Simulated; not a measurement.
Computed with DFT PBE, scalar-relativistic, plane waves, PAW. Settings: cutoff 420 eV, Γ-centred meshes spaced at most about 0.3 Å⁻¹, and about 0.25 Å⁻¹ or finer for metals (2π included), Gaussian smearing. No spin polarisation.

These are static total energies at zero pressure.

Two relaxed structures of Sc2BP3:

1.

```yaml
crystal:
  lattice:
    - [3.23791, 0.00000, 0.00000]
    - [0.00000, 3.23791, 0.00000]
    - [0.00000, 0.00000, 8.37990]
  atoms:
    - { symbol: Sc, position: [0.50000, 0.00000, 0.75028] }
    - { symbol: Sc, position: [0.00000, 0.50000, 0.24973] }
    - { symbol: B, position: [0.50000, 0.50000, 0.00000] }
    - { symbol: P, position: [0.50000, 0.00000, 0.41996] }
    - { symbol: P, position: [0.00000, 0.50000, 0.58004] }
    - { symbol: P, position: [0.00000, 0.00000, 0.00000] }
```

2.

```yaml
crystal:
  lattice:
    - [4.05149, 0.00000, 0.00000]
    - [0.00000, 3.28900, 0.00000]
    - [-2.03519, 0.00000, 6.96284]
  atoms:
    - { symbol: Sc, position: [0.51100, 0.50000, 0.24448] }
    - { symbol: Sc, position: [0.99108, 0.00000, 0.75250] }
    - { symbol: B, position: [0.60673, 0.00000, 0.97860] }
    - { symbol: P, position: [0.38934, 0.50000, 0.61736] }
    - { symbol: P, position: [0.11959, 0.00000, 0.39513] }
    - { symbol: P, position: [0.88226, 0.50000, 0.01194] }
```

Question: Which is lower in energy, and by how much?

Answer: Cell 2 is lower, by 187 meV/atom. Cell 1 has space group P-4m2 (No. 115), 14.6 Å³/atom and no gap on its mesh; cell 2 has space group Pm (No. 6), 15.5 Å³/atom and no gap. The shortest distance is 2.29 Å (B–P) in cell 1 and 1.96 Å (B–P) in cell 2. Cell 2 holds P–P chains (shortest 2.35 Å); in cell 1 the shortest P–P distance is 2.65 Å, near bonding range too. The lower one is the more open, so pressure narrows the difference. In cell 1, around Sc lie 2 B at 2.65 Å, 7 P at 2.65–2.77 Å and 4 Sc at 3.24 Å; B is surrounded by 4 P at 2.29 Å and 4 Sc at 2.65 Å; P on a site of symmetry 2mm is surrounded by 4 P at 2.65 Å, 5 Sc at 2.70–2.77 Å and 4 P at 3.24 Å; 1 more site not described. In cell 2, Sc on its first site is surrounded by 4 P at 2.56–2.72 Å, 2 B at 2.64 Å, 3 P at 2.88–2.91 Å and 2 Sc at 3.29 Å; B has 2 P at 1.96 Å and 4 Sc at 2.56–2.64 Å; around P on its first site lie 2 P at 2.35 Å, 2 Sc at 2.68 Å and 3 Sc at 2.88 Å; 3 more sites not described. Origin: cell 1, invented; cell 2, invented, then shaken at random and relaxed again. Shaken at random and relaxed again, cell 1 falls into cell 2, 187 meV/atom lower, so it is a saddle point or a shallow minimum.

Cells without such a test can be saddle points.
